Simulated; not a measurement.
An input:

```yaml
crystal:
  lattice:
    - [2.7391880005, 0.0, 0.0]
    - [-1.3695940002, 2.3722063941, 0.0]
    - [0.0, 0.0, 4.4118668177]
  atoms:
    - { symbol: Re, position: [0.3333333333, 0.6666666667, 0.25] }
    - { symbol: Re, position: [0.6666666667, 0.3333333333, 0.75] }
hamiltonian:
  xc: lda
  pseudopotentials:
    kind: paw
    paw:
      Re: "pseudopotentials/Re.paw"
basis:
  ecutwfc: 420
  fft_grid_basis: typed
kpoints:
  mp_grid: { grid: [22, 22, 12], shift: [0, 0, 0] }
magnetization:
  spin_polarized: false
scf:
  occupations: { method: fermi_dirac, width: 0.1 }
```

Terminal output

```
Warning: the record states the generating functional pbe (its physics header spells it `PBE`), which answers neither for hamiltonian.xc's functional nor for the lda family's — results may be inconsistent (PPs are generated against a specific XC)
Engine: dft, x86_64-unknown-linux-gnu
Pseudopotentials: kind: paw
Pseudopotential: Re, paw, valence charge 15, recommended cutoff 420 eV (normal) 
Functional definition: SPW92
  exchange = slater_x
  correlation = pw_c
Crystal: 2 atoms, lattice volume = 28.668 Å³
Basis set: ecut = 420 eV, 573 PW (Γ)
Bands: 19, of which v1, the nominal top of the filled ones, is band 15 counted from 1 (14 counted from 0)
Symmetry: 24 space group operations
Space group: P63/mmc (ITA 194), of the structure as read, at distance tolerance 3.1e-5 Å
k-points: 364 of 5808
Non-local potential: Re, projectors of the file, l = 0: 3, l = 1: 2, l = 2: 2, l = 3: 1
PAW form: soft (Blöchl's): semilocal exchange-correlation on the pseudo side does not see the compensation charge
PAW frozen core: Re, regenerated for the run's functional, and the local potential with it (the file was generated under x = pbe(κ = 0.804, μ = 0.2195149727645171), c = pbe(β = 0.06672455060314922))
PAW one-centre angular grid: Re, 590 points (default); XC on 64 Gauss nodes
Initial density: superposition of atomic densities (neutral atoms: chi_scale 0, normalization atom), corrected by the library's trained network
Initial wavefunctions: pseudopotential atomic-orbital guess
Functional: x = slater, c = lda
SCF iter   1: F=—  HF=-21215.328825 eV  |F-HF|=—  |Δ(HF+E_count)|=         —  Δρ=1.02e-2  dr2=1.38e-2  ethr=1.77e-3  ⟨swp⟩=5.2  Hψ=31361  notcnv=0
SCF iter   2: F=—  HF=-21215.327755 eV  |F-HF|=—  |Δ(HF+E_count)|=   1.07e-3  Δρ=6.05e-3  dr2=5.01e-3  ethr=4.60e-5  ⟨swp⟩=1.2  Hψ=10082  notcnv=0
SCF iter   3: F=—  HF=-21215.326936 eV  |F-HF|=—  |Δ(HF+E_count)|=   8.19e-4  Δρ=3.07e-4  dr2=1.13e-5  ethr=1.67e-5  ⟨swp⟩=2.0  Hψ=9215  notcnv=0
SCF iter   4: F=—  HF=-21215.326932 eV  |F-HF|=—  |Δ(HF+E_count)|=   4.66e-6  Δρ=8.29e-5  dr2=1.30e-6  ethr=3.78e-8  ⟨swp⟩=2.0  Hψ=11651  notcnv=0
iter 5 did not close the SCF: its close was put off for the readings that it lacked (scf_convergence_deferred on its scf_iter line)
SCF iter   5: F=-21215.326931 eV  HF=-21215.326931 eV  |F-HF|=5.39e-9  |Δ(HF+E_count)|=   5.69e-7  Δρ=1.55e-5  dr2=2.19e-8  ethr=4.34e-9  ⟨swp⟩=3.0  Hψ=13194  notcnv=0
SCF iter   6: F=-21215.326931 eV  HF=-21215.326931 eV  |F-HF|=4.37e-11  |Δ(HF+E_count)|=   3.14e-9  Δρ=2.11e-6  dr2=5.03e-10  ethr=7.30e-11  ⟨swp⟩=1.0  Hψ=18505  notcnv=0
SCF 1 converged in 6 iterations: F = -21215.326931 eV  dr2 = 5.03e-10
SCF converged after 6 iterations
Free energy (F): -21215.326931 eV
Harris-Foulkes:  -21215.326931 eV  (|F-HF|=4.37e-11)
Internal energy: -21215.274001 eV  (E = F + TS)
E sigma→0 (E₀):  -21215.300466 eV
Entropy (-TS):   -0.052931 eV (-26.465 meV/atom)
Fermi energy:    24.363086 eV
--- Per-component energies (eV) ---
  E_band       = -132.245809
  E_kinetic    = 1087.565433
  E_local      = -1485.342626  (includes V_loc(G=0)·N_el)
  E_nonlocal   = 107.892687
  E_hartree    = 533.228203
  E_xc         = -803.423505
  E_vxc        = -611.508956  (∫ρ·V_xc dr)
  E_paw        = -16803.825347  (= ΣΔE_a)
  E_vpaw       = -297.309244  (= ΣTr[D̂ρ^β])
  E_aug_tail   = -0.000160  (compensation charges beyond the density's cutoff)
  E_ewald      = -3852.006837
  E_core_change = 0.638152  (= ΣΔE_core)
  E_smearing   = -0.052931  (= −TS)
  E_closure    = 0.000000  (closes the sum)
  Σ components = -21215.326931   (vs F -21215.326931, Δ=0.00e0)
```

Run time: the run behind this (2 atoms in its input) took 11 s (wall time) on 2 threads (processor not recorded). The program was a development build.
